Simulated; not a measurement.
Level of theory: DFT PBE, scalar-relativistic, plane waves, PAW. All cells share a 420 eV cutoff and Γ-centred k meshes spaced at most about 0.3 Å⁻¹ (about 0.25 or finer for metals, 2π included). No spin polarisation.

Each guess is relaxed in cell and atoms at zero pressure, on a coarse mesh first where it starts far from rest and then on a converged one. The steps can't lower the symmetry of the start, but it can rise. Energies are static (0 K, no zero-point motion).

Two unrelaxed guesses for ScTlS3:

A.

```
Sc Tl S
1.0
     5.08917    0.00000    0.00000
     0.00000    5.08917    0.00000
     0.00000    0.00000    5.08917
Sc Tl S
1 1 3
Cartesian
  0.0000 0.0000 0.0000
  2.5446 2.5446 2.5446
  2.5446 0.0000 0.0000
  0.0000 2.5446 0.0000
  0.0000 0.0000 2.5446
```

B.

```
Sc Tl S
1.0
     7.19718    0.00000    0.00000
     0.00000    7.19718    0.00000
     0.00000    0.00000    5.08917
Sc Tl S
2 2 6
Direct
  0.50000 0.50000 0.00000
  0.00000 0.00000 0.00000
  0.00000 0.50000 0.50000
  0.50000 0.00000 0.50000
  0.78110 0.28110 0.00000
  0.71890 0.78110 0.00000
  0.50000 0.50000 0.50000
  0.21890 0.71890 0.00000
  0.28110 0.21890 0.00000
  0.00000 0.00000 0.50000
```

Task: Which guess leads to the lower structure, and by how much?

Result: B ends lower, by 59 meV/atom. A: Pm-3m at 26.4 Å³/atom → Pm-3m (cubic perovskite type) at 25.5 Å³/atom; B: P4/mbm at 26.4 Å³/atom → P4/mbm at 23.6 Å³/atom. Counting S atoms around Sc and Tl (those within 1.25 times the shortest such distance or 1.15 times the sum of covalent radii, 1.27 where that leaves under three; a plus sign parts nearer from farther groups; the shortest distance is added where it exceeds 1.18 times the sum of covalent radii), the end of A has Sc 6, Tl 12 from 3.6 Å and the end of B has Sc 6, Tl 4+4 from 3.0 Å. End of A. Conventional cell: a = 5.031 Å. Sc is surrounded by 6 S at 2.52 Å; around Tl lie 12 S at 3.56 Å (long against the sum of covalent radii); S has 2 Sc at 2.52 Å, 4 Tl at 3.56 Å and 8 S at 3.56 Å. End of B. Conventional cell: a = 6.937 Å, c = 4.906 Å. Sc is surrounded by 6 S at 2.45–2.58 Å; around Tl lie 4 S at 2.96 Å and 4 S at 3.47 Å; S on a site of symmetry m2m is surrounded by 2 Sc at 2.58 Å and 2 Tl at 2.96 Å; 1 more site not described.

Ends held by symmetry can be saddle points. Spin–orbit coupling, which can matter for Tl, is left out.
